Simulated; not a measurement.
# Single point on P

Cell: elemental P built from a rock-salt lattice with a pair of atoms on one site and then distorted, one atom being moved towards a neighbour.

All-electron LAPW; functional PBE; scalar relativity, no spin–orbit coupling, point nuclei. Coarse mesh: 2×2×2 (half-step shift), σ = 0.15 eV (Fermi–Dirac). For a metal, stress, forces and moments on so few k-points can be far from the converged ones. On this fcc-type cell the shift lowers the mesh's symmetry. No spin polarisation. The cell's electron count is odd, so a run with spin could end lower.

Extended XYZ with forces in eV/Å (energy in eV, pressure in GPa):

```xyz
3
Lattice="-3.0821 -0.0441 2.9990 -0.0169 2.9296 2.9380 -3.1071 3.0156 -0.0691" Properties=species:S:1:pos:R:3:forces:R:3 pbc="T T T" free_energy=-27923.8680 pressure=11.16
P    -3.1593    1.6264    3.1049   -1.4658    1.6571   -3.0000
P    -5.6772    4.0079    4.8200   -0.0588    0.1806    3.9435
P    -7.2420    5.5249    6.3833    1.5245   -1.8377   -0.9436
```

Stress tensor (GPa, compression positive):
```
  3.17 -11.44   0.33
-11.44   6.27  -6.32
  0.33  -6.32  24.03
```
